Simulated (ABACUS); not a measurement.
# CuO (F-43m) in ABACUS: further runs

The runs below take CuO through relaxation of cell and atoms, with PBE.

Program: ABACUS 3.10.1. These are calculated values, not measurements. Logs are shortened: lines on timing, memory, paths and dates and some standing lists are left out, and cuts for length are marked.

**1. The structure**

Symmetry: F-43m, No. 216, cubic system. Conventional cell: a = 4.655 Å, b = 4.655 Å, c = 4.655 Å, α = 90.00°, β = 90.00°, γ = 90.00°. Around Cu (site symmetry -43m) lie 4 O at 2.02 Å. O (site symmetry -43m) is surrounded by 4 Cu at 2.02 Å.

Measurements of this composition are mostly on another form, of space group No. 15.

**2. Relaxation of cell and atoms, PBE, target pressure -2 GPa, at which the enthalpy is minimised**

INPUT

```
INPUT_PARAMETERS
suffix              CuO
calculation         cell-relax
basis_type          lcao
pseudo_dir          ./
orbital_dir         ./
symmetry            1
dft_functional      pbe
ecutwfc             100
pseudo_rcut         7
nspin               1
nbands              17
ks_solver           genelpa
smearing_method     fd
smearing_sigma      0.00367493
scf_thr             1e-07
scf_nmax            100
mixing_type         broyden
mixing_beta         0.7
cal_force           1
cal_stress          1
out_mul             1
relax_nmax          60
force_thr_ev        0.005
relax_method        cg
out_stru            1
stress_thr          1
press1              -20
press2              -20
press3              -20
```

STRU

```
ATOMIC_SPECIES
Cu 63.5460 Cu.upf
O 15.9990 O.upf

NUMERICAL_ORBITAL
Cu_confined-atom_7au_3s2p2d1f.orb
O_confined-atom_6au_2s2p1d.orb

LATTICE_CONSTANT
1.8897261246

LATTICE_VECTORS
0.0000000000 2.3272527300 2.3272527300
2.3272527300 0.0000000000 2.3272527300
2.3272527300 2.3272527300 0.0000000000

ATOMIC_POSITIONS
Direct

Cu
0.0
1
0.0000000000 0.0000000000 0.0000000000 1 1 1

O
0.0
1
0.2500000000 0.2500000000 0.2500000000 1 1 1
```

KPT

```
K_POINTS
0
Gamma
7 7 7 0 0 0
```

Potentials or basis: PseudoDojo NC SR 0.4.1 PBE standard, DZP LCAO (the cutoffs set its grid).

On the command line:

```bash
$ OMP_NUM_THREADS=1 mpirun -np 4 abacus > log
```

running log:

```text
ABACUS v3.10.1

               Atomic-orbital Based Ab-initio Computation at UStc

 ------------------------------------------------------------------------------------

 READING GENERAL INFORMATION
                           global_out_dir = OUT.CuO/
                           global_in_card = INPUT
                               pseudo_dir = ./
                              orbital_dir = ./
                                    DSIZE = 4
                                    GSIZE = 1
[... 5 lines left out ...]

 READING ATOM TYPE 1
                               atom label = Cu
                      L=0, number of zeta = 3
                      L=1, number of zeta = 2
                      L=2, number of zeta = 2
                      L=3, number of zeta = 1
             number of atom for this type = 1

 READING ATOM TYPE 2
                               atom label = O
                      L=0, number of zeta = 2
                      L=1, number of zeta = 2
                      L=2, number of zeta = 1
             number of atom for this type = 1

                        TOTAL ATOM NUMBER = 2
DIRECT COORDINATES
    atom                   x                   y                   z     mag                  vx                  vy                  vz
taud_Cu1            0.0000000000        0.0000000000        0.0000000000  0.0000        0.0000000000        0.0000000000        0.0000000000
taud_O1            0.2500000000        0.2500000000        0.2500000000  0.0000        0.0000000000        0.0000000000        0.0000000000

                          Volume (Bohr^3) = 170.121
                             Volume (A^3) = 25.2093

 Lattice vectors: (Cartesian coordinate: in unit of a_0)
                   +0            +2.32725            +2.32725
             +2.32725                  +0            +2.32725
             +2.32725            +2.32725                  +0
 Reciprocal vectors: (Cartesian coordinate: in unit of 2 pi/a_0)
            -0.214846           +0.214846           +0.214846
            +0.214846           -0.214846           +0.214846
            +0.214846           +0.214846           -0.214846
 The esolver type has been set to : ksdft_lcao

                PAO radial cut off (Bohr) = 7

 Read in pseudopotential file is Cu.upf
                     pseudopotential type = NC
          exchange-correlation functional = PBE
                 nonlocal core correction = 1
                        valence electrons = 19
                                     lmax = 2
                           number of zeta = 4
                     number of projectors = 6
                           L of projector = 0
                           L of projector = 0
                           L of projector = 1
                           L of projector = 1
                           L of projector = 2
                           L of projector = 2
                PAO radial cut off (Bohr) = 7

 Read in pseudopotential file is O.upf
                     pseudopotential type = NC
          exchange-correlation functional = PBE
                 nonlocal core correction = 1
                        valence electrons = 6
                                     lmax = 2
                           number of zeta = 2
                     number of projectors = 5
                           L of projector = 0
                           L of projector = 0
                           L of projector = 1
                           L of projector = 1
                           L of projector = 2
     initial pseudo atomic orbital number = 14

 SETUP THE ELECTRONS NUMBER
            electron number of element Cu = 19
      total electron number of element Cu = 19
             electron number of element O = 6
       total electron number of element O = 6
            AUTOSET number of electrons:  = 25
                           occupied bands = 13
                                   NLOCAL = 39
                                   NBANDS = 17
                                   NBANDS = 17
                                   NLOCAL = 39

%%%%%%%%%%%%%%%%%%%%%%%%%%%%%%%%%%%%%%%%%%%%%%%%%%%%%%%%%%%%%%%%%%%%%%%%%%%%%%%%%%%%%%%%%%%%%%%%%%%%%%%%%%
 Warning: the number of valence electrons in pseudopotential > 11 for Cu: [Ar] 3d10 4s1
 Pseudopotentials with additional electrons can yield (more) accurate outcomes, but may be less efficient.
 If you're confident that your chosen pseudopotential is appropriate, you can safely ignore this warning.
%%%%%%%%%%%%%%%%%%%%%%%%%%%%%%%%%%%%%%%%%%%%%%%%%%%%%%%%%%%%%%%%%%%%%%%%%%%%%%%%%%%%%%%%%%%%%%%%%%%%%%%%%%

 SETUP THE PLANE WAVE BASIS
 energy cutoff for charge/potential (unit:Ry) = 400
            fft grid for charge/potential = [ 40, 40, 40 ]
                        fft grid division = [ 5, 5, 5 ]
        big fft grid for charge/potential = [ 8, 8, 8 ]
                                     nbxx = 128
                                     nrxx = 16000

 SETUP PLANE WAVES FOR CHARGE/POTENTIAL
                    number of plane waves = 22995
                         number of sticks = 1069

 PARALLEL PW FOR CHARGE/POTENTIAL
     PROC   COLUMNS(POT)             PW
        1            268           5750
        2            267           5748
        3            267           5748
        4            267           5749
 --------------- sum -------------------
        4           1069          22995
                            number of |g| = 262
                                  max |g| = 36.0037
                                  min |g| = 0

----------- Double Check Mixing Parameters Begin ------------
mixing_type: broyden
mixing_beta: 0.7
mixing_gg0: 1
mixing_gg0_min: 0.1
mixing_ndim: 8
----------- Double Check Mixing Parameters End ------------

 LATTICE VECTORS: (CARTESIAN COORDINATE: IN UNIT OF A0)
                   +0            +2.32725            +2.32725
             +2.32725                  +0            +2.32725
             +2.32725            +2.32725                  +0
                       right hand lattice = 1
                                   NORM_A = 3.29123
                                   NORM_B = 3.29123
                                   NORM_C = 3.29123
                           ALPHA (DEGREE) = 60
                           BETA  (DEGREE) = 60
                           GAMMA (DEGREE) = 60

 The lattice vectors have been changed (STRU_SIMPLE.cif)

(for optimal symmetric configuration:)
                             BRAVAIS TYPE = 3
                     BRAVAIS LATTICE NAME = 03. Cubic F (face-centered)
                                    ibrav = 3
                                    IBRAV = 3
                                  BRAVAIS = FACE CENTERED CUBIC
                       LATTICE CONSTANT A = 4.65451
Original cell was already a primitive cell.
                        ROTATION MATRICES = 48
              PURE POINT GROUP OPERATIONS = 24
                   SPACE GROUP OPERATIONS = 24
                                       C2 = 3
                                       C3 = 8
                                       C4 = 0
                                       C6 = 0
                                       S1 = 6
                                       S3 = 0
                                       S4 = 6
                                       S6 = 0
                              POINT GROUP = T_d
                                       C2 = 3
                                       C3 = 8
                                       C4 = 0
                                       C6 = 0
                                       S1 = 6
                                       S3 = 0
                                       S4 = 6
                                       S6 = 0
               POINT GROUP IN SPACE GROUP = T_d

 SETUP K-POINTS
                                    nspin = 1
                   Input type of k points = Monkhorst-Pack(Gamma)
                                   nkstot = 343
                       right hand lattice = 1
(for reciprocal lattice: )
                             BRAVAIS TYPE = 2
                     BRAVAIS LATTICE NAME = 02. Cubic I (body-centered)
                                    ibrav = 2
                       right hand lattice = 1
(for k-lattice: )
                             BRAVAIS TYPE = 2
                     BRAVAIS LATTICE NAME = 02. Cubic I (body-centered)
                                    ibrav = 2
                       right hand lattice = 1
                        ROTATION MATRICES = 48
                               nkstot_ibz = 20
K-POINTS REDUCTION ACCORDING TO SYMMETRY
     IBZ    DIRECT_X    DIRECT_Y    DIRECT_Z  WEIGHT  ibz2bz
       1  0.00000000  0.00000000  0.00000000  0.0029       0
       2  0.14285714  0.14285714  0.14285714  0.0233       1
       3  0.28571429  0.28571429  0.28571429  0.0233       2
       4  0.42857143  0.42857143  0.42857143  0.0233       3
       5  0.14285714  0.14285714  0.00000000  0.0175       8
       6  0.28571429  0.14285714  0.28571429  0.0700       9
[... 12 lines left out ...]
      19 -0.42857143  0.42857143  0.14285714  0.0700      74
      20 -0.28571429  0.42857143  0.28571429  0.0700      75

                               nkstot now = 20
[... K-POINTS DIRECT COORDINATES: 20 rows ...]

           k-point number in this process = 20
       minimum distributed K point number = 20
[... stars of the k points ...]

[... K-POINTS CARTESIAN COORDINATES: 20 rows ...]

[... K-POINTS DIRECT COORDINATES: 20 rows ...]

 SETUP PLANE WAVES FOR WAVE FUNCTIONS
     energy cutoff for wavefunc (unit:Ry) = 100
              fft grid for wave functions = [ 40, 40, 40 ]
                    number of plane waves = 3839
                         number of sticks = 313

 PARALLEL PW FOR WAVE FUNCTIONS
     PROC   COLUMNS(POT)             PW
        1             78            959
        2             78            959
        3             79            963
        4             78            958
 --------------- sum -------------------
        4            313           3839

 SET NONLOCAL PSEUDOPOTENTIAL PROJECTORS
 SET NONLOCAL PSEUDOPOTENTIAL PROJECTORS
 max number of nonlocal projetors among all species is 6

 -------------------------------------------
 STEP OF RELAXATION : 1
 -------------------------------------------

 SETUP SEARCHING RADIUS FOR PROGRAM TO SEARCH ADJACENT ATOMS
                  longest orb rcut (Bohr) = 7
   longest nonlocal projector rcut (Bohr) = 1.78
                     search radius (Bohr) = 17.6
              searching radius is (Bohr)) = 17.6
         searching radius unit is (Bohr)) = 1.89
                         PeriodicBoundary = 1
                        Radius(unit:lat0) = 9.29
                                   glayer = [ 5, 5, 5 ]
                             glayer_minus = [ 4, 4, 4 ]

Find the coordinate range of the input atom(unit:lat0).
                                  min_tau = [ -18.6, -18.6, -18.6 ]
                                  max_tau = [ 19.8, 19.8, 19.8 ]
                                BoxNumber = [ 9, 9, 9 ]

 SETUP EXTENDED REAL SPACE GRID FOR GRID INTEGRATION
                          real space grid = [ 40, 40, 40 ]
                 big cell numbers in grid = [ 8, 8, 8 ]
             meshcell numbers in big cell = [ 5, 5, 5 ]
                        extended fft grid = [ 12, 12, 12 ]
                dimension of extened grid = [ 33, 33, 33 ]
                            UnitCellTotal = 125
              Atom number in sub-FFT-grid = 2
    Local orbitals number in sub-FFT-grid = 39
                                ParaV.nnr = 29598
                                 init_chg = atomic

 LCAO ALGORITHM --------------- ION=   1  ELEC=   1--------------------------------

 Density error is 0.0916437831499
----------------------------------------------------------
     Energy           Rydberg                 eV
----------------------------------------------------------
 E_KohnSham     -411.5554344190      -5599.4989509641
 E_Harris       -425.1898752510      -5785.0050353228
 E_Fermi        0.7625276190         10.3747205001
----------------------------------------------------------
[... 612 lines left out ...]
 Largest gradient in force is 0.000000 eV/A.
 Threshold is 0.005000 eV/A.

 Largest gradient in stress is 0.071335 kbar.
 Threshold is 1.000000 kbar.

 Relaxation is converged!

 --------------------------------------------
 !FINAL_ETOT_IS -5608.1435921601787413 eV
 --------------------------------------------
```

Run time: 41 s. Hardware: 4 MPI ranks of Intel Xeon Platinum 8259CL at 2.50GHz (Skylake/Cascade Lake), shared host; peak memory 0.44 GiB.

What came out:

| Property | Result |
| --- | --- |
| Free energy | -5608.1436 eV |
| Relaxed volume | 11.82 Å³/atom |
| Relaxed cell | a = 3.222 Å, b = 3.222 Å, c = 3.222 Å, α = 60.00°, β = 60.00°, γ = 60.00° |
| Space group after relaxing (to 0.05 Å) | F-43m (No. 216) |
| Energy change on relaxing (the enthalpy is what falls) | -27.7 meV/atom |
| Ionic steps | 5 |
| Pressure after relaxing | -2.0 GPa |
| Mulliken charges | Cu +0.41; O -0.41 e |

The path:
| step | energy change (eV) | largest force (eV/Å) | pressure (GPa) | volume (Å³) |
| --- | --- | --- | --- | --- |
| 1 | 0.0000 | 0.0000 | -8.94 | 25.21 |
| 2 | -0.0576 | 0.0000 | 0.52 | 23.20 |
| 3 | -0.0573 | 0.0000 | -0.75 | 23.42 |
| 4 | -0.0542 | 0.0000 | -2.47 | 23.74 |
| 5 | -0.0553 | 0.0000 | -2.01 | 23.65 |

Final structure:
```
Cu O
1.0
     0.00000    2.27822    2.27822
     2.27822    0.00000    2.27822
     2.27822    2.27822    0.00000
Cu O
1 1
Direct
  0.00000 0.00000 0.00000
  0.25000 0.25000 0.25000
```

Caveat: the atomic orbitals were generated for these runs and aren't a published set; Mulliken charges move with the basis; the basis of atomic orbitals isn't converged, which shifts pressures, moduli and gaps; the run has no spin polarisation.

[end of part 1 of 2]
